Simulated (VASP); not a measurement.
# GaN in VASP: further runs

Runs on GaN. Level: r2SCAN. Tasks: single point.

Everything below comes from runs of VASP 6.6.1. Logs are shortened: lines on timing, memory, paths and dates and some standing lists are left out, and cuts for length are marked.

## (1) The slab as given

The cell holds a slab with vacuum, 2 atoms: a = 3.181 Å, b = 3.181 Å, c = 28.000 Å, α = 90.00°, β = 90.00°, γ = 120.00°.

The cell was built by a generator and needn't be a form met in nature.

## (2) Single point, r2SCAN

File POSCAR:

```
GaN
1.0
    3.1813026231      0.0000000000      0.0000000000
   -1.5906513115      2.7550888887      0.0000000000
    0.0000000000      0.0000000000     28.0000000000
Ga N
1 1
Direct
    0.3333333333      0.6666666667      0.5000000000
    0.6666666667      0.3333333333      0.5000000000
```

File INCAR.step1:

```
SYSTEM = GaN
ALGO = Normal
DIPOL = 0.5 0.5 0.500
EDIFF = 1E-4
ENCUT = 520
GGA = PE
IDIPOL = 3
ISMEAR = 0
LASPH = .TRUE.
LCHARG = .FALSE.
LDIPOL = .TRUE.
LREAL = .FALSE.
LWAVE = .TRUE.
NBANDS = 16
NELM = 100
PREC = Accurate
SIGMA = 0.02
```

File INCAR.step2:

```
SYSTEM = GaN
ALGO = Normal
DIPOL = 0.5 0.5 0.500
EDIFF = 1E-7
ENCUT = 520
IDIPOL = 3
ISIF = 2
ISMEAR = 0
ISTART = 1
LASPH = .TRUE.
LCHARG = .FALSE.
LDIPOL = .TRUE.
LMIXTAU = .TRUE.
LREAL = .FALSE.
LWAVE = .FALSE.
METAGGA = R2SCAN
NBANDS = 16
NELM = 100
PREC = Accurate
SIGMA = 0.02
```

File KPOINTS:

```
k-points
0
G
  9 9 1
  0 0 0
```

Potentials or basis: VASP PAW PBE potentials, release 64 (Ga_d, N).

On the command line:

```sh
cat potpaw_PBE.64/Ga_d/POTCAR potpaw_PBE.64/N/POTCAR > POTCAR
cp INCAR.step1 INCAR
mpirun -np 1 vasp_std > vasp.out
cp INCAR.step2 INCAR
mpirun -np 1 vasp_std > vasp.out
```

OUTCAR:

```text
SYSTEM = GaN
   EDIFF = 1E-7
   ENCUT = 520
   ISIF = 2
   ISMEAR = 0
   ISTART = 1
   LASPH = .TRUE.
   LREAL = .FALSE.
   METAGGA = R2SCAN
   NELM = 100
   PREC = Accurate

 ion  position               nearest neighbor table
   1  0.333  0.667  0.500-   2 1.84   2 1.84   2 1.84
   2  0.667  0.333  0.500-   1 1.84   1 1.84   1 1.84

  LATTYP: Found a hexagonal cell.
 ALAT       =     3.1813026231
 C/A-ratio  =     8.8014261192

  Lattice vectors:

 A1 = (   3.1813026231,   0.0000000000,   0.0000000000)
 A2 = (  -1.5906513115,   2.7550888887,   0.0000000000)
 A3 = (   0.0000000000,   0.0000000000,  28.0000000000)

Analysis of symmetry for initial positions (statically):
=====================================================================
 Subroutine PRICEL returns:
 Original cell was already a primitive cell.

 Routine SETGRP: Setting up the symmetry group for a
 hexagonal supercell.

 Subroutine GETGRP returns: Found 12 space group operations
 (whereof 12 operations were pure point group operations)
 out of a pool of 24 trial point group operations.

The static configuration has the point symmetry D_3h.

Analysis of symmetry for dynamics (positions and initial velocities):
=====================================================================
 Subroutine PRICEL returns:
 Original cell was already a primitive cell.

 Routine SETGRP: Setting up the symmetry group for a
 hexagonal supercell.

 Subroutine GETGRP returns: Found 12 space group operations
 (whereof 12 operations were pure point group operations)
 out of a pool of 24 trial point group operations.

The dynamic configuration has the point symmetry D_3h.

 Subroutine INISYM returns: Found 12 space group operations
 (whereof 12 operations are pure point group operations),
 and found     1 'primitive' translations

----------------------------------------------------------------------------------------

                                     Primitive cell

  volume of cell :     245.4136

  direct lattice vectors                    reciprocal lattice vectors
     3.181302623  0.000000000  0.000000000     0.314336647  0.181482348  0.000000000
    -1.590651312  2.755088889  0.000000000     0.000000000  0.362964696  0.000000000
     0.000000000  0.000000000 28.000000000     0.000000000  0.000000000  0.035714286

  length of vectors
     3.181302623  3.181302623 28.000000000     0.362964696  0.362964696  0.035714286

  position of ions in fractional coordinates (direct lattice)
     0.333333333  0.666666667  0.500000000
     0.666666667  0.333333333  0.500000000

  ion indices of the primitive-cell ions
   primitive index   ion index
                 1           1
                 2           2

----------------------------------------------------------------------------------------

 KPOINTS: k-points

Automatic generation of k-mesh.
 Grid dimensions read from file:
 generate k-points for:    9    9    1

 Generating k-lattice:

  Cartesian coordinates                     Fractional coordinates (reciprocal lattice)
     0.034926294  0.020164705  0.000000000     0.111111111  0.000000000  0.000000000
     0.000000000  0.040329411  0.000000000     0.000000000  0.111111111  0.000000000
     0.000000000  0.000000000  0.035714286     0.000000000  0.000000000  1.000000000

  Length of vectors
     0.040329411  0.040329411  0.035714286

  Shift w.r.t. Gamma in fractional coordinates (k-lattice)
     0.000000000  0.000000000  0.000000000

 Subroutine IBZKPT returns following result:
 ===========================================

 Found     12 irreducible k-points:

 Following reciprocal coordinates:
            Coordinates               Weight
  0.000000  0.000000  0.000000      1.000000
  0.111111 -0.000000  0.000000      6.000000
  0.222222  0.000000  0.000000      6.000000
  0.333333  0.000000  0.000000      6.000000
  0.444444  0.000000  0.000000      6.000000
  0.111111  0.111111  0.000000      6.000000
  0.222222  0.111111  0.000000     12.000000
  0.333333  0.111111  0.000000     12.000000
  0.444444  0.111111  0.000000      6.000000
  0.222222  0.222222  0.000000      6.000000
  0.333333  0.222222  0.000000     12.000000
  0.333333  0.333333  0.000000      2.000000
   k-points           NKPTS =     12   k-points in BZ     NKDIM =     12   number of bands    NBANDS=     16
   number of dos      NEDOS =    301   number of ions     NIONS =      2
   total plane-waves  NPLWV = 120960
   dimension x,y,z NGX =    24 NGY =   24 NGZ =  210
   dimension x,y,z NGXF=    48 NGYF=   48 NGZF=  420
   ions per type =               1   1
   NGX,Y,Z   is equivalent  to a cutoff of  12.54, 12.54, 12.47 a.u.
   NGXF,Y,Z  is equivalent  to a cutoff of  25.08, 25.08, 24.94 a.u.
 SYSTEM =  GaN
   PREC   = accura    normal or accurate (medium, high low for compatibility)
   ISTART =      1    job   : 0-new  1-cont  2-samecut
   ICHARG =      0    charge: 1-file 2-atom 10-const
   ISPIN  =      1    spin polarized calculation?
   LNONCOLLINEAR =      F non collinear calculations
   LSORBIT =      F    spin-orbit coupling
   LASPH  =      T    aspherical Exc in radial PAW
   ENCUT  =  520.0 eV  38.22 Ry    6.18 a.u.   5.92  5.92 52.06*2*pi/ulx,y,z
   NELM   =    100;   NELMIN=  2; NELMDL=  0     # of ELM steps
   EDIFF  = 0.1E-06   stopping-criterion for ELM
   LREAL  =      F    real-space projection
   EDIFFG = 0.1E-05   stopping-criterion for IOM
   NSW    =      0    number of steps for IOM
   IBRION =     -1    ionic relax: 0-MD 1-quasi-New 2-CG
   NFREE  =      0    steps in history (QN), initial steepest desc. (CG)
   ISIF   =      2    stress and relaxation
   ISYM   =      2    0-nonsym 1-usesym 2-fastsym
   POTIM  = 0.5000    time-step for ionic-motion
   TEBEG  =    0.0;   TEEND  =   0.0 temperature during run
   PSTRESS=    0.0 pullay stress
   NELECT =      18.0000    total number of electrons
   NUPDOWN=      -1.0000    fix difference up-down
   EMIN   =  10.00;   EMAX   =-10.00  energy-range for DOS
   EFERMI =   0.00;   METHOD = LEGACY
   ISMEAR =     0;   SIGMA  =   0.02  broadening in eV -4-tet -1-fermi 0-gaus
   EFERMI_NEDOS =   21; number of points for ismear=-14 and -15
   IALGO  =     38    algorithm
   IMIX   =      4    mixing-type and parameters
     AMIX     =   0.40;   BMIX     =  1.00
     AMIX_MAG =   1.60;   BMIX_MAG =  1.00
  volume/ion in A,a.u.               =     122.71       828.07
  Fermi-wavevector in a.u.,A,eV,Ry     =   0.685277  1.294986  6.389357  0.469604
  Thomas-Fermi vector in A             =   1.765172
   LORBIT       =      0    0 simple, 1 ext, 2 COOP (PROOUT), +10 PAW based schemes
   METAGGA = R2SCAN    functional components
   LHFCALC =     F    Hartree Fock is set to
   AEXX    =    0.0000 exact exchange contribution
   IVDW    =     0    specifies the selected vdW correction
   LEPSILON=     F    determine dielectric tensor
   LRPA    =     F    only Hartree local field effects (RPA)
 non-spin polarized calculation
 Gauss-broadening in eV      SIGMA  =   0.02
  energy-cutoff  :      520.00
  volume of cell :      245.41
 maximum number of plane-waves:      6644
 NGX is ok and might be reduce to    24
   NGX = 11   NGY = 11   NGZ =105

 number of electron      17.9999994 magnetization

 dipolmoment           0.000000      0.000000     -0.000000 electrons x Angstroem

 Free energy of the ion-electron system (eV)
  ---------------------------------------------------
  ext. energy  EPLUGINS =         0.00000000
  ---------------------------------------------------
  free energy    TOTEN  =       -20.97894050 eV

  energy without entropy =      -20.97894050  energy(sigma->0) =      -20.97894050

 E-fermi :  -4.4651     XC(G=0):  -1.5782

 val. band max:       -4.5923314620   @ k =   0.3333   0.3333   0.0000
 cond. band min:      -1.8464600710   @ k =   0.0000   0.0000   0.0000
 fundamental gap:      2.7458713911
 Fermi energy:        -4.4650932488

 k-point     1 :       0.0000    0.0000    0.0000
  band No.  band energies     occupation
      1     -20.6548      2.00000
      2     -18.2520      2.00000
      3     -18.2519      2.00000
      4     -17.9440      2.00000
      5     -17.9440      2.00000
      6     -17.3555      2.00000
[... 8 lines left out ...]
     15       2.0062      0.00000
     16       2.2880      0.00000

 k-point     2 :       0.1111   -0.0000    0.0000
  band No.  band energies     occupation
      1     -20.5532      2.00000
      2     -18.2538      2.00000
      3     -18.2132      2.00000
      4     -17.9612      2.00000
      5     -17.9464      2.00000
      6     -17.2949      2.00000
[... 8 lines left out ...]
     15       2.2914      0.00000
     16       2.4785      0.00000

 k-point     3 :       0.2222    0.0000    0.0000
  band No.  band energies     occupation
      1     -20.3054      2.00000
      2     -18.2385      2.00000
      3     -18.1122      2.00000
      4     -18.0038      2.00000
      5     -17.9526      2.00000
      6     -17.0977      2.00000
[... 8 lines left out ...]
     15       3.0098      0.00000
     16       3.0506      0.00000

 k-point     4 :       0.3333    0.0000    0.0000
  band No.  band energies     occupation
      1     -20.0556      2.00000
      2     -18.1866      2.00000
      3     -18.0504      2.00000
      4     -17.9923      2.00000
      5     -17.9596      2.00000
      6     -16.7346      2.00000
[... 8 lines left out ...]
     15       3.9416      0.00000
     16       4.0053      0.00000
[... 96 lines left out ...]
 k-point    10 :       0.2222    0.2222    0.0000
  band No.  band energies     occupation
      1     -19.9497      2.00000
      2     -18.2082      2.00000
      3     -18.0559      2.00000
      4     -17.9772      2.00000
      5     -17.9407      2.00000
      6     -16.4617      2.00000
[... 8 lines left out ...]
     15       4.5902      0.00000
     16       4.7468      0.00000

 k-point    11 :       0.3333    0.2222    0.0000
  band No.  band energies     occupation
      1     -19.8469      2.00000
      2     -18.1820      2.00000
      3     -18.0690      2.00000
      4     -17.9899      2.00000
      5     -17.9045      2.00000
      6     -16.0647      2.00000
[... 8 lines left out ...]
     15       5.8608      0.00000
     16       6.0587      0.00000

 k-point    12 :       0.3333    0.3333    0.0000
  band No.  band energies     occupation
      1     -19.8088      2.00000
      2     -18.1846      2.00000
      3     -18.0657      2.00000
      4     -18.0020      2.00000
      5     -17.9014      2.00000
      6     -15.8884      2.00000
[... 8 lines left out ...]
     15       7.3296      0.00000
     16       7.5380      0.00000

------------------------ aborting loop because EDIFF is reached ----------------------------------------

 vacuum level on the upper side and lower side of the slab       (xc-potential included)        -0.001        -0.001

  FORCE on cell =-STRESS in cart. coord.  units (eV):
  Direction    XX          YY          ZZ          XY          YZ          ZX
  --------------------------------------------------------------------------------------
  -------------------------------------------------------------------------------------
  Total        0.2682659      0.2682659     -0.0129403      0.0000000      0.0000000      0.0000000
  in kB        1.7513680      1.7513680     -0.0844804      0.0000000      0.0000000      0.0000000
  external PRESSURE =       1.1394185 kB  Pullay stress =       0.0000000 kB

 VOLUME and BASIS-vectors are now :
 -----------------------------------------------------------------------------
  energy-cutoff  :      520.00
  volume of cell :      245.41
      direct lattice vectors                 reciprocal lattice vectors
     3.181302623  0.000000000  0.000000000     0.314336647  0.181482348  0.000000000
    -1.590651312  2.755088889  0.000000000     0.000000000  0.362964696  0.000000000
     0.000000000  0.000000000 28.000000000     0.000000000  0.000000000  0.035714286

 POSITION                                       TOTAL-FORCE (eV/Angst)
 -----------------------------------------------------------------------------------
     -0.00000      1.83673     14.00000        -0.000000      0.000000      0.000000
      1.59065      0.91836     14.00000         0.000000      0.000000      0.000000
 -----------------------------------------------------------------------------------
    total drift:                                0.000021     -0.000012     -0.000000

  FREE ENERGIE OF THE ION-ELECTRON SYSTEM (eV)
  ---------------------------------------------------
  free  energy   TOTEN  =       -20.9789405006 eV

  energy  without entropy=      -20.9789405006  energy(sigma->0) =      -20.97894050

 vacuum level on the upper side and lower side of the slab         0.942         0.942
```

Run time: 3.8 min. Hardware: 1 thread of AMD EPYC 9R45 (Zen 5), shared host; peak memory 0.37 GiB.

What came out:

```
Free energy            : -20.9789 eV
Band gap on the k mesh : 2.75 eV, indirect (least direct gap 2.91 eV)
```

Levels at points of the mesh, in eV from the valence-band top:
```tsv
k point	band 5	band 6	band 7	band 8	band 9	band 10	band 11	band 12	band 13	band 14
(0.00, 0.00, 0.00)	-13.35	-12.76	-2.72	-0.16	-0.16	2.75	5.32	5.55	5.83	5.96
```

Caveat: the PAW data sets were made with another functional, which shifts forces and pressure a little.

## (3) Single point, r2SCAN

File POSCAR:

```
GaN
1.0
    3.1813026231      0.0000000000      0.0000000000
   -1.5906513115      2.7550888887      0.0000000000
    0.0000000000      0.0000000000     28.0000000000
Ga N
1 1
Direct
    0.3333333333      0.6666666667      0.5000009918
    0.6666666667      0.3333333333      0.4999990082
```

File INCAR.step1:

```
PREC = Accurate
ENCUT = 520
ISMEAR = 0
SIGMA = 0.02
LREAL = False
LASPH = True
NELM = 100
LDIPOL = True
IDIPOL = 3
DIPOL = 0.5 0.5 0.500
NBANDS = 16
GGA = PE
ALGO = Normal
EDIFF = 1E-4
LWAVE = True
LCHARG = False
```

File INCAR.step2:

```
PREC = Accurate
ENCUT = 520
EDIFF = 1E-7
ISMEAR = 0
SIGMA = 0.02
LREAL = False
LASPH = True
NELM = 100
ALGO = Normal
ISIF = 2
LWAVE = False
LCHARG = False
LDIPOL = True
IDIPOL = 3
DIPOL = 0.5 0.5 0.500
METAGGA = R2SCAN
LMIXTAU = True
NBANDS = 16
ISTART = 1
```

File KPOINTS:

```
Automatic mesh
0
Gamma
  9 9 1
```

Potentials or basis: VASP PAW PBE potentials, release 64 (Ga_d, N).

On the command line:

```sh
cat potpaw_PBE.64/Ga_d/POTCAR potpaw_PBE.64/N/POTCAR > POTCAR
cp INCAR.step1 INCAR
mpirun -np 1 vasp_std > vasp.out
cp INCAR.step2 INCAR
mpirun -np 1 vasp_std > vasp.out
```

It took 3.8 min on 1 thread of AMD EPYC 9R45 (Zen 5), shared host; peak memory 0.37 GiB.

Results (log left out):

```yaml
Free_energy: -20.9789 eV
Band_gap_on_the_k_mesh: 2.75 eV, indirect (least direct gap 2.91 eV)
```

Levels at points of the mesh, in eV from the valence-band top:
```csv
k point,band 7,band 8,band 9,band 10,band 11,band 12
"(0.00, 0.00, 0.00)",-2.72,-0.16,-0.16,2.75,5.32,5.55
```

Caveat: the PAW data sets were made with another functional, which shifts forces and pressure a little. r2SCAN opens gaps a little over a GGA but as a rule still falls short of measured ones.

## (4) Single point, r2SCAN

This run uses another cell than the first one, of 130.07 Å³/atom, 1.060 times its volume.

File POSCAR:

```
GaN
1.0
    3.2753186105      0.0000000000      0.0000000000
   -1.6376593052      2.8365091221      0.0000000000
    0.0000000000      0.0000000000     28.0000000000
Ga N
1 1
Direct
    0.3333333333      0.6666666667      0.5068928571
    0.6666666667      0.3333333333      0.4931071429
```

File INCAR.step1:

```
SYSTEM = GaN
ALGO = Normal
DIPOL = 0.5 0.5 0.500
EDIFF = 1E-4
ENCUT = 520
GGA = PE
IDIPOL = 3
ISMEAR = 0
LASPH = .True.
LCHARG = .False.
LDIPOL = .True.
LREAL = .False.
LWAVE = .True.
NBANDS = 16
NELM = 100
PREC = Accurate
SIGMA = 0.1
```

File INCAR.step2:

```
SYSTEM = GaN
ALGO = Normal
DIPOL = 0.5 0.5 0.500
EDIFF = 1E-7
ENCUT = 520
IDIPOL = 3
ISIF = 2
ISMEAR = 0
ISTART = 1
LASPH = .True.
LCHARG = .False.
LDIPOL = .True.
LMIXTAU = .True.
LREAL = .False.
LWAVE = .False.
METAGGA = R2SCAN
NBANDS = 16
NELM = 100
PREC = Accurate
SIGMA = 0.1
```

File KPOINTS:

```
k-points
0
Gamma
  6 6 1
  0 0 0
```

On the command line:

```sh
cat potpaw_PBE.64/Ga_d/POTCAR potpaw_PBE.64/N/POTCAR > POTCAR
cp INCAR.step1 INCAR
mpirun -np 1 vasp_std > vasp.out
cp INCAR.step2 INCAR
mpirun -np 1 vasp_std > vasp.out
```

Wall time 2.4 min (1 thread of AMD EPYC 9R45 (Zen 5), shared host); peak memory 0.37 GiB.

Results (log left out):

```
Free energy            : -20.5573 eV
Largest force          : 1.806 eV/Å
Band gap on the k mesh : 2.12 eV, indirect (least direct gap 2.21 eV)
```

Forces in eV/Å, atoms in the order of the input:
```
Ga   0.000  0.000 -1.806
N    0.000  0.000  1.806
```

Levels at points of the mesh, in eV from the valence-band top:
```
           k point  band 7  band 8  band 9  band 10  band 11  band 12
(0.00, 0.00, 0.00)   -2.67   -0.09   -0.09     2.12     4.66     5.13
(0.50, 0.00, 0.00)   -5.63   -1.62   -0.37     3.84     5.76     8.61
```

Caveat: the PAW data sets were made with another functional, which shifts forces and pressure a little.
